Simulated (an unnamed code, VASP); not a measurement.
# MgC62 in two plane-wave programs, part 2 of 2

Aim: how closely do two programs agree when they are given the same cell, functional and k mesh? The cell is taken from a series of runs on this material, whose earlier steps may have relaxed, scaled, displaced or heated it; both programs get it as it stands.

VASP 6.6.1 and the unnamed code.

So far. Step 2 (VASP: single point, HSE06): The run ends at a pressure of 3.45 GPa, with forces up to 0.19 eV/Å.

In doubt: a hybrid run on one k-point, which bears on gaps, levels and energies.

## 3. The unnamed code: single point, HSE06

Level of this step: the unnamed code beside VASP: Kohn-Sham DFT, plane waves, HSE06 (unnamed code).

The unnamed code runs on its default PAW (the set named soft_2) files.

The same cell, functional, mesh and smearing now go to the unnamed code.

File input.yaml:

```yaml
crystal:
  lattice:
    - [7.1205178, 0.0, 0.0]
    - [0.0, 7.1205178, 0.0]
    - [0.0, 0.0, 7.1205178]
  atoms:
    - { symbol: C, position: [0.00020867039, 0.00052565469, -0.00037955225] }
    - { symbol: C, position: [-0.00175985472, 0.24904106664, 0.24786309352] }
    - { symbol: C, position: [0.24871447852, -0.00143907179, 0.24786469055] }
    - { symbol: C, position: [0.25156478099, 0.25188122866, -0.00127054414] }
    - { symbol: C, position: [0.12590017586, 0.12622198767, 0.12306817311] }
    - { symbol: C, position: [0.12405792956, 0.37445272383, 0.37364801556] }
    - { symbol: C, position: [0.37412807928, 0.12437520612, 0.37364354191] }
    - { symbol: C, position: [0.3751993412, 0.37552369779, 0.12420708407] }
    - { symbol: C, position: [-0.00201856106, -0.00170506599, 0.50003961343] }
    - { symbol: C, position: [0.00109525856, 0.25188144546, 0.74826760789] }
    - { symbol: C, position: [0.25156247856, 0.00140506841, 0.74826868356] }
    - { symbol: C, position: [0.23751471217, 0.23783301401, 0.4862734876] }
    - { symbol: C, position: [0.12720887483, 0.12752486163, 0.6221234961] }
    - { symbol: C, position: [0.12721483489, 0.3780299355, 0.87261784707] }
    - { symbol: C, position: [0.37770879556, 0.12751244069, 0.87263546835] }
    - { symbol: C, position: [-0.00202378171, 0.50010743931, 0.00184934277] }
    - { symbol: C, position: [-0.00209786237, 0.74909478059, 0.25106307471] }
    - { symbol: C, position: [0.2484773529, 0.50086407784, 0.24922711304] }
    - { symbol: C, position: [0.24870950478, 0.75228572914, 0.001600465] }
    - { symbol: C, position: [0.12269668862, 0.62627291655, 0.1234034864] }
    - { symbol: C, position: [0.12270064918, 0.87675833556, 0.37387750303] }
    - { symbol: C, position: [0.36109440377, 0.63747789391, 0.36268529479] }
    - { symbol: C, position: [0.37487527867, 0.87700564738, 0.12314575896] }
    - { symbol: C, position: [-0.00096754515, 0.49978351712, 0.50036503541] }
    - { symbol: C, position: [-0.00176170026, 0.75228338406, 0.75111552178] }
    - { symbol: C, position: [0.23751409383, 0.51390112016, 0.76231531981] }
    - { symbol: C, position: [0.24848028436, 0.75092793301, 0.49928701532] }
    - { symbol: C, position: [0.12405920464, 0.62651115816, 0.62570195372] }
    - { symbol: C, position: [0.12589711108, 0.87708228318, 0.87393712328] }
    - { symbol: C, position: [0.37412417268, 0.62651194656, 0.87577724147] }
    - { symbol: C, position: [0.37519742977, 0.87595117529, 0.62462809873] }
    - { symbol: C, position: [0.49979123163, -0.00171221275, 0.00185507405] }
    - { symbol: C, position: [0.50054643012, 0.24879910665, 0.24922376155] }
    - { symbol: C, position: [0.74877645849, -0.00177723064, 0.25105794322] }
    - { symbol: C, position: [0.75196895646, 0.24902752415, 0.00159393078] }
    - { symbol: C, position: [0.62595441947, 0.12301587042, 0.12339903583] }
    - { symbol: C, position: [0.63715490858, 0.36142576941, 0.36268416161] }
    - { symbol: C, position: [0.87643539733, 0.12302578529, 0.37387581404] }
    - { symbol: C, position: [0.87668887114, 0.37519830243, 0.12314064451] }
    - { symbol: C, position: [0.49946664106, -0.00065106857, 0.50036023557] }
    - { symbol: C, position: [0.51358753814, 0.23782178068, 0.76230891449] }
    - { symbol: C, position: [0.75197330437, -0.00145310409, 0.75111261906] }
    - { symbol: C, position: [0.75061071537, 0.24879834808, 0.49928221545] }
    - { symbol: C, position: [0.62619326746, 0.12437130839, 0.62569674924] }
    - { symbol: C, position: [0.626188755, 0.37444405836, 0.87576450565] }
    - { symbol: C, position: [0.87677271006, 0.12621801135, 0.8739326272] }
    - { symbol: C, position: [0.87563643438, 0.37551950875, 0.62462625035] }
    - { symbol: C, position: [0.49946840901, 0.49978641436, 0.00079091053] }
    - { symbol: C, position: [0.49696942498, 0.74778859824, 0.25236103663] }
    - { symbol: C, position: [0.74746447939, 0.49729003012, 0.25236147677] }
    - { symbol: C, position: [0.74877572327, 0.74908804196, 0.00192036909] }
    - { symbol: C, position: [0.62310663507, 0.62343438858, 0.12625986051] }
    - { symbol: C, position: [0.62310651753, 0.87389757924, 0.37672387085] }
    - { symbol: C, position: [0.87357748223, 0.62342871527, 0.37672854007] }
    - { symbol: C, position: [0.87446643308, 0.87478300635, 0.12537147111] }
    - { symbol: C, position: [0.50053589349, 0.75092670855, 0.75135131411] }
    - { symbol: C, position: [0.75060302368, 0.5008510215, 0.75133989641] }
    - { symbol: C, position: [0.74745558438, 0.74777308905, 0.50286529403] }
    - { symbol: C, position: [0.63713046593, 0.6374552337, 0.63872069822] }
    - { symbol: C, position: [0.62595909999, 0.87674839002, 0.87713180644] }
    - { symbol: C, position: [0.87643070584, 0.62627395675, 0.87712543713] }
    - { symbol: C, position: [0.87668604922, 0.87699971248, 0.62494944328] }
    - { symbol: Mg, position: [0.43728285085, 0.43762979642, 0.56246465672] }
  host:
    repeats: [2, 2, 2]
    atoms:
      - { symbol: C, position: [0.0, 0.0, 0.0] }
      - { symbol: C, position: [0.0, 0.5, 0.5] }
      # ... 6 more atoms of the perfect host
basis:
  ecutwfc: 420
  xc_grid: 2
hamiltonian:
  xc: hse06
kpoints:
  mp_grid: { grid: [1, 1, 1] }
magnetization:
  spin_polarized: true
  initial_magnetization: 0
  spin_locking: { lock_magnetization: hard }
scf:
  occupations: { method: fermi_dirac, width: 0.01 }
  max_iter: 100
  n_extra_bands: 16
  lower_state_search: "off"
output:
  forces: true
  eigenvalues: true
checkpoint:
  read: "../exc.ground.q0.run"
  write: "../exc0_q0.hse06.g0.run"
  compress: false
  write_wavefunctions: true
  write_every: 100000
```

Launch:

```
$ dft run input.yaml --threads 4 --pin off --max-ram 14131MiB --backend cpu --events-out ev --progress --plain --runs-dir out
```

Numbers of over 12 decimals in the logs are rounded to 6 here.

Output:

```text
checkpoint.read: the saved state has a plane-wave cutoff of 500 eV and this run 420 eV. It starts from the saved density, and keeps saved orbitals only where an evaluate: run saved them
Warning: checkpoint.read: hamiltonian.xc differs: saved r2scan, current hse06; the SCF iterates under this deck's functional from the saved state
scf.n_extra_bands = 16 over 129 filled bands (N_el = 258.0): the run solves 145 bands
exact exchange: scf.exx.singularity resolves to wigner_seitz, which cuts the screened interaction at the faces of the exchange supercell's Wigner-Seitz cell, so that each pair interacts once, at the shortest of its separations (the periodic images that this leaves out come, for a point-like exchange hole, to about 0.124 eV on a filled level). The cut falls within the interaction's reach, and what an exchange supercel [...]
Engine: dft, aarch64-unknown-linux-gnu
Pseudopotentials: kind: paw
Pseudopotential: C, paw, valence charge 4, recommended cutoff 420 eV (normal), C.paw
Pseudopotential: Mg, paw, valence charge 10, recommended cutoff 420 eV (normal), Mg.paw
Functional definition: HSE06
  parameter a = 0.25
  parameter omega = 0.11/bohr
  exchange = pbe_x - a*pbe_x_sr(omega) + a*exact_x_sr(omega)
  correlation = pbe_c
Crystal: 63 atoms, lattice volume = 361.023 Å³
Basis set: ecut = 420 eV, 7075 PW (Γ), exchange–correlation on 96×96×96 points (8 copies of the dense FFT grid, shifted against one another)
Bands: 145, of which v1, the nominal top of the filled ones, is band 129 counted from 1 (128 counted from 0)
Symmetry: 1 space group operations
Space group: P1 (ITA 1), of the structure as read, at distance tolerance 7.1e-5 Å
k-points: 1
Non-local potential: C, projectors of the file, l = 0: 2, l = 1: 2, l = 2: 1
Non-local potential: Mg, projectors of the file, l = 0: 3, l = 1: 2, l = 2: 1
PAW form: soft (Blöchl's): semilocal exchange-correlation on the pseudo side does not see the compensation charge
PAW frozen core: C, regenerated for the run's functional, and the local potential with it (the file was generated under x = pbe(κ = 0.804, μ = 0.219515), c = pbe(β = 0.066725))
PAW frozen core: Mg, regenerated for the run's functional, and the local potential with it (the file was generated under x = pbe(κ = 0.804, μ = 0.219515), c = pbe(β = 0.066725))
PAW one-centre angular grid: C, 110 points (default); XC on 64 Gauss nodes
PAW one-centre angular grid: Mg, 110 points (default); XC on 96 Gauss nodes
Initial density: read from a saved state, or passed on in memory by an earlier SCF of this step, an earlier step, the calling program or the single point that the run made first
Initial wavefunctions: pseudopotential atomic-orbital guess
Functional: x = pbe(κ = 0.804, μ = 0.219515), c = pbe(β = 0.066725), warm-up for x = pbe(κ = 0.804, μ = 0.219515) + 0.25 (exact − pbe) at short range (hse, ω = 0.207870 Å⁻¹), c = pbe(β = 0.066725); HSE06 as pw.x's `hse` composes it (authors' and Libxc's form: `xc: wpbeh`)
iter 1 solved again at ethr=5.53e-5 eV; its pass at ethr=1.00e-1 eV (dr2=1.43e-1 eV) is discarded
SCF iter   1: F=—  HF=-17461.387892 eV  |F-HF|=—  |Δ(HF+E_count)|=         —  Δρ=5.39e-3 (↑5.39e-3 ↓5.39e-3)  dr2=1.43e-1  dr2_m=0.00e0  M=0.000 μB ∫|m|=0.000 μB  β_m=0.30  ethr=5.53e-5  ⟨swp⟩=13.0  Hψ=997  notcnv=0
preconditioner: auto → none  [insulator: Δε(μ)=1.303 eV  Ē_g=13.559 eV  σ=0.010 eV  W_gap=1.00  n_scr=92 (ndim 8)  ℏωp=30.9 eV  f_vac=0.000  D(μ)=0.00/eV (n_scr^D=0)]
SCF iter   2: F=—  HF=-17461.360844 eV  |F-HF|=—  |Δ(HF+E_count)|=   2.70e-2  Δρ=3.57e-3 (↑3.57e-3 ↓3.57e-3)  dr2=5.54e-2  dr2_m=0.00e0  M=0.000 μB ∫|m|=0.000 μB  β_m=0.48  ethr=5.53e-5  ⟨swp⟩=3.0  Hψ=303  notcnv=0
SCF iter   3: F=—  HF=-17461.355721 eV  |F-HF|=—  |Δ(HF+E_count)|=   5.12e-3  Δρ=1.34e-3 (↑1.34e-3 ↓1.34e-3)  dr2=4.75e-2  dr2_m=0.00e0  M=0.000 μB ∫|m|=0.000 μB  β_m=0.40  ethr=2.15e-5  ⟨swp⟩=4.0  Hψ=389  notcnv=0
iter 4 solved again at ethr=3.15e-7 eV; its pass at ethr=1.84e-5 eV (dr2=8.12e-4 eV) is discarded
[...]
hybrid SCF converged: 2 outer / 15 inner (+5 warm-up), last move |dexx| = 1.23e-6 eV, tail = 1.11e-8 eV
Magnetization: 0.0000 μB (129.0000 up, 129.0000 down)
Absolute magnetization: 0.0000 μB (∫|ρ↑−ρ↓|)
Spin contamination: 0.0000 ħ² per cell (⟨S²⟩ above its minimum at these occupations)
Per-site moments (μB) at R_I (Å): [(0.0, 0.635635), (0.0, 0.631645), (0.0, 0.631651), (0.0, 0.632133), (0.0, 0.635669), (0.0, 0.617667), (0.0, 0.617663), (0.0, 0.630753), (0.0, 0.623268), (0.0, 0.632105), (0.0, 0.632090), (0.0, 0.607588), (0.0, 0.607588), (0.0, 0.607610), (0.0, 0.607678), (0.0, 0.623247), (0.0, 0.635636), (0.0, 0.617644), (0.0, 0.631645), (0.0, 0.631660), (0.0, 0.631623), (0.0, 0.607669), (0.0, 0.623 [...]
Free energy (F): -17465.167029 eV
Frozen-core exchange: fock
Harris-Foulkes:  -17465.167029 eV  (|F-HF|=1.75e-10)
Internal energy: -17465.167029 eV  (E = F + TS)
E sigma→0 (E₀):  -17465.167029 eV
Fermi energy:    14.285105 (↑ 14.285105, ↓ 14.285105) eV
--- Per-component energies (eV) ---
  E_band       = 419.844487
  E_kinetic    = 5820.873962
  E_local      = -5170.922113  (includes V_loc(G=0)·N_el)
  E_nonlocal   = 1720.895133
  E_hartree    = 1335.644712
  E_xc         = -2475.466077
  E_vxc        = -3043.082872  (∫ρ·V_xc dr)
  E_exx        = -619.613837  (= α·E_x^exact, valence–valence)
  E_paw        = -6403.027185  (= ΣΔE_a)
  E_vpaw       = -339.982310  (= ΣTr[D̂ρ^β])
  E_aug_tail   = 0.000498  (compensation charges beyond the density's cutoff)
  E_ewald      = -11672.449709
  E_core_change = -1.102412  (= ΣΔE_core)
  E_smearing   = -0.000000  (= −TS)
  E_closure    = -0.000001  (closes the sum)
  Σ components = -17465.167029   (vs F -17465.167029, Δ=0.00e0)
--- Forces (eV/Å), atoms counted from 1 ---
  atom   1  C      0.01007719     0.01023858    -0.00744497
  atom   2  C      0.03064401     0.00519663    -0.00301292
  atom   3  C      0.00643065     0.03048743    -0.00350981
  atom   4  C      0.01277788     0.01272154    -0.01192634
  atom   5  C     -0.02078154    -0.02065125     0.01165279
  atom   6  C     -0.04431506     0.04851017    -0.02844212
  atom   7  C      0.05030337    -0.04343976    -0.02762934
  atom   8  C     -0.00269983    -0.00471478     0.01792792
  atom   9  C      0.03583087     0.03825190    -0.05468411
  atom  10  C      0.01592112     0.01253304    -0.01251023
  atom  11  C      0.01207279     0.01651947    -0.01125473
  atom  12  C     -0.09600998    -0.09647421    -0.11604956
  atom  13  C     -0.05373314    -0.05384167     0.10092253
  atom  14  C     -0.05432669    -0.09988721     0.05314477
  atom  15  C     -0.09682664    -0.04986696     0.04761595
  atom  16  C      0.03794401     0.05555075    -0.03723411
  atom  17  C      0.01416118     0.01988974    -0.02024571
  atom  18  C     -0.02756443    -0.05080988    -0.04444589
  atom  19  C      0.00669730     0.00350171    -0.03114144
  atom  20  C     -0.00345384    -0.00583230     0.03048300
  atom  21  C     -0.00323845    -0.03232190     0.00563541
  atom  22  C     -0.10930211     0.09635799    -0.09941799
  atom  23  C     -0.05448691    -0.03690923     0.03678826
  atom  24  C      0.02225998     0.00567994    -0.00396797
[...]
atom  56  C     -0.05018107     0.04381611     0.02747242
  atom  57  C      0.04471013    -0.04867626     0.02910659
  atom  58  C      0.05181237     0.05288824    -0.09818512
  atom  59  C      0.09810788     0.09662064     0.11339941
  atom  60  C     -0.00657572    -0.03157311     0.00182310
  atom  61  C     -0.03112340    -0.00765461     0.00289790
  atom  62  C     -0.03630410    -0.03658253     0.05548518
  atom  63  Mg     0.00413724     0.00122935     0.00284011
  max |Σ_I F_I| component: 2.60e-5 eV/Å
--- Band table (eV) ---
  k-point 0 ↑: bands = [... 125 lower, 11.6444, 12.2512, 13.3930, 13.3933, 15.1769, 15.1772, 18.3444, 18.3445, ... 12 higher]
  k-point 0 ↓: bands = [... 125 lower, 11.6444, 12.2512, 13.3930, 13.3933, 15.1769, 15.1772, 18.3444, 18.3445, ... 12 higher]
```

Run time: 27 s. Hardware: 4 threads of Arm Neoverse V1, shared host; peak memory 0.9 GiB.

The column dr2 measures how far the density is from self-consistency, as an energy; F and HF (Harris–Foulkes) agree once it is small.

## 4. Side by side

Known differences besides the potentials themselves: exact exchange at q = 0 is treated differently, which shows on coarse meshes; VASP keeps PBE cores, the unnamed code makes them for the functional; the data sets hold 258 valence electrons in the unnamed code (on its default PAW (the set named soft_2) files) and 250 in VASP; the cutoff is 420 eV in the unnamed code and 520 eV in VASP (PREC = Accurate, projectors in real space); VASP takes a coarser grid for exact exchange (PRECFOCK = Fast). Total energies have different zeros and are not compared.

Forces on 10 of the 63 atoms, those with the largest forces and the largest differences (eV/Å; atoms numbered as in POSCAR):

```
atom         unnamed x, y, z            VASP x, y, z
 C12  -0.096, -0.096, -0.116  -0.101, -0.101, -0.111
 C13   -0.054, -0.054, 0.101   -0.061, -0.064, 0.108
 C22   -0.109, 0.096, -0.099   -0.104, 0.105, -0.108
 C24    0.022, 0.006, -0.004    0.042, 0.010, -0.011
 C26    -0.094, 0.111, 0.097    -0.100, 0.109, 0.101
 C37   0.096, -0.113, -0.098   0.105, -0.109, -0.108
 C40    0.004, 0.022, -0.003    0.013, 0.039, -0.011
 C41    0.107, -0.095, 0.098    0.105, -0.099, 0.102
 C59     0.098, 0.097, 0.113     0.109, 0.105, 0.109
 C62   -0.036, -0.037, 0.055   -0.043, -0.043, 0.036
```

The forces differ by 6.9 meV/Å r.m.s., which is 14.0 % of the r.m.s. force of 0.049 eV/Å (both taken over all components).

## 5. Outcome

| Item | Value |
| --- | --- |
| r.m.s. force difference (single point, HSE06) | 6.9 meV/Å |

In words: The r.m.s. force difference is 6.9 meV/Å (single point, HSE06), within the 12 meV/Å picked in this series as the mark of a large difference. The data sets hold unlike numbers of valence electrons (258 in the unnamed code and 250 in VASP), so part of the differences may come from the potentials. How closely two codes agree says nothing of how well the functional describes the real material.

[Lines on the potential files, build, host, timing and source positions are cut from VASP's logs without a mark.]

[Logs are printed without paths, hosts, clocks, repeated set-up lines and the standing remarks that a program may print on its own settings, such as how far it seeks lower states.]

[Hosts, paths, dates, database ids (printed as entryN), source tags and the programs' standing remarks are cut or masked in the printed files.]

[VASP runs that did not converge can be left out without a line of their own.]
